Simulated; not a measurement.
**EuF2 (CdI2-type structure)**

Computed with an electronic-structure code (plane waves, PAW, 420 eV cutoff): PBE, scalar-relativistic, collinear spin, Γ-centred 10×10×8 mesh, 0.05 eV Gaussian smearing. The datasets are the program's generated set soft_2.

```cif
data_structure
_symmetry_space_group_name_H-M 'P 1'
_symmetry_Int_Tables_number 1
_cell_length_a 3.9108
_cell_length_b 3.9108
_cell_length_c 5.1727
_cell_angle_alpha 90.000
_cell_angle_beta 90.000
_cell_angle_gamma 120.000
_cell_volume 68.51
loop_
_atom_site_label
_atom_site_type_symbol
_atom_site_fract_x
_atom_site_fract_y
_atom_site_fract_z
_atom_site_occupancy
Eu1 Eu 0.00000 0.00000 0.00000 1
F1 F 0.33333 0.66667 0.18749 1
F2 F 0.66667 0.33333 0.81251 1
```

This is a trial structure; measured cells of the compound in the Crystallography Open Database are in space group Fm-3m.

Magnetic state: ferromagnetic, site spin moments Eu 6.69 μB.

The geometry was relaxed with PBE and stays fixed; the gap of the first row includes a band path, the others are on their meshes. A negative pressure means that the level wants a smaller cell.

```csv
level,k-mesh,gap (eV),P (GPa),largest spin moment (μB),f electrons (Löwdin)
PBE,10×10×8,metal,0.0,6.69,6.97
```

(1) What do the gap, the largest spin moment and the pressure become under LDA (10×10×8)?

(2) What do the gap, the largest spin moment and the pressure become under PBEsol (10×10×8)?

Answers:

(1) Gap zero (metallic), pressure -5.0 GPa, largest spin moment 6.66 μB.

(2) Gap zero (metallic), pressure -2.4 GPa, largest spin moment 6.69 μB.

**Why the levels differ.**

The pressures rise from LDA over PBEsol to PBE. The gradient terms favour an uneven density and so weaken the binding; PBEsol's are smaller than PBE's, and LDA has none.

No row holds spin–orbit coupling, which matters for elements this heavy.

Semilocal functionals without a Hubbard U often give a metal, as here, for f-electron compounds that are insulators. The run wasn't fully tested for a lower electronic state.

Pressures are a third of the stress tensor's trace.

Cost: 3 of the runs behind this (inputs of 3 atoms) took 21 to 89 s of wall time each, on 2 threads (processor not recorded). Of these: LDA single point, 21 s; PBEsol single point, 24 s. Launch command: `dft run input.yaml --threads 2 --pin off --max-ram 2662MiB --backend cpu --events-out ev --progress --plain --runs-dir out`. Each time covers all that its run computed. The program was a development build.
